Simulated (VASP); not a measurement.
# GaP: G0W0 on PBE, by tags set and frequency points

GaP, F-43m (no. 216), 2 atoms in the cell. PBE, GW; PAW potentials Ga_d_GW, P_GW (PBE set).

| Tags set | Frequency points | Quasiparticle gap on the mesh (eV) | Gap of the starting point on the mesh (eV) | Quasiparticle gap at the zone centre (eV) | Starting gap at the zone centre (eV) | Correction of the gap between the band edges on the mesh (eV) | Time (s) |
|---|---|---|---|---|---|---|---|
| NOMEGA = 48, OMEGAMAX left out | 48 | 2.14 | 1.63 | 2.72 | 1.82 | 0.51 | 75 |
| NOMEGA = 48, OMEGAMAX = 30 | 48 | 2.18 | 1.63 | 2.76 | 1.82 | 0.55 | 69 |
| NOMEGA = 96, OMEGAMAX left out | 96 | 2.13 | 1.63 | 2.71 | 1.82 | 0.50 | 75 |
| NOMEGA = 96, OMEGAMAX = 30 | 96 | 2.14 | 1.63 | 2.71 | 1.82 | 0.51 | 76 |
| NOMEGA = 96, OMEGAMAX = 20 | 96 | 2.13 | 1.63 | 2.71 | 1.82 | 0.50 | 78 |
| NOMEGA = 96, OMEGAMAX = 60 | 96 | 2.18 | 1.63 | 2.76 | 1.82 | 0.55 | 78 |
| NOMEGA = 200, OMEGAMAX left out | 200 | 2.15 | 1.63 | 2.73 | 1.82 | 0.52 | 79 |
| NOMEGA = 200, OMEGAMAX = 30 | 200 | 2.13 | 1.63 | 2.70 | 1.82 | 0.50 | 80 |

Limits: the gaps are those between levels on the mesh, so a band edge that lies off it isn't seen.

## Input of the first row

INCAR.step1:
```
SYSTEM = GaP
PREC = Accurate ; ENCUT = 500
ISMEAR = 0 ; SIGMA = 0.05
LASPH = .TRUE. ; LREAL = .FALSE.
GGA = PE ; ALGO = Normal
EDIFF = 1E-8 ; NELM = 150
LWAVE = .TRUE. ; LCHARG = .FALSE.
KPAR = 4
```

INCAR.step2, as INCAR.step1 but for:
```
- ALGO = Normal
- NELM = 150
+ ALGO = Exact
+ NELM = 1
+ ISTART = 1
+ NBANDS = 192
+ LOPTICS = .TRUE.
```

INCAR.step3:
```
SYSTEM = GaP
PREC = Accurate ; ENCUT = 500
ISMEAR = 0 ; SIGMA = 0.05
LASPH = .TRUE. ; LREAL = .FALSE.
GGA = PE ; ALGO = EVGW0
NBANDS = 192 ; NBANDSGW = 13
ENCUTGW = 160 ; NOMEGA = 48
PRECFOCK = Fast ; ISTART = 1
LWAVE = .FALSE. ; LCHARG = .FALSE.
NELMGW = 1 ; KPAR = 4
```

KPOINTS:
```
k-points
0
Gamma
  4 4 4
```

POSCAR:
```
GaP
1.0
    0.0000000000      2.7252500000      2.7252500000
    2.7252500000      0.0000000000      2.7252500000
    2.7252500000      2.7252500000      0.0000000000
Ga P
1 1
Direct
    0.0000000000      0.0000000000      0.0000000000
    0.7500000000      0.7500000000      0.7500000000
```

Commands (each step's output is kept before the next begins):
```
cat potpaw_PBE.64/Ga_d_GW/POTCAR potpaw_PBE.64/P_GW/POTCAR > POTCAR
cp INCAR.step1 INCAR
mpirun -np 4 vasp_std > vasp.out
cp INCAR.step2 INCAR
mpirun -np 4 vasp_std > vasp.out
cp INCAR.step3 INCAR
mpirun -np 4 vasp_std > vasp.out
```

Changes of the last row against the first:
```
(step 3)
- NOMEGA = 48
+ NOMEGA = 200
+ OMEGAMAX = 30
```

VASP 6.6.1 took 75 s on 4 cores (Intel Xeon Platinum 8488C (Sapphire Rapids)), a shared host.
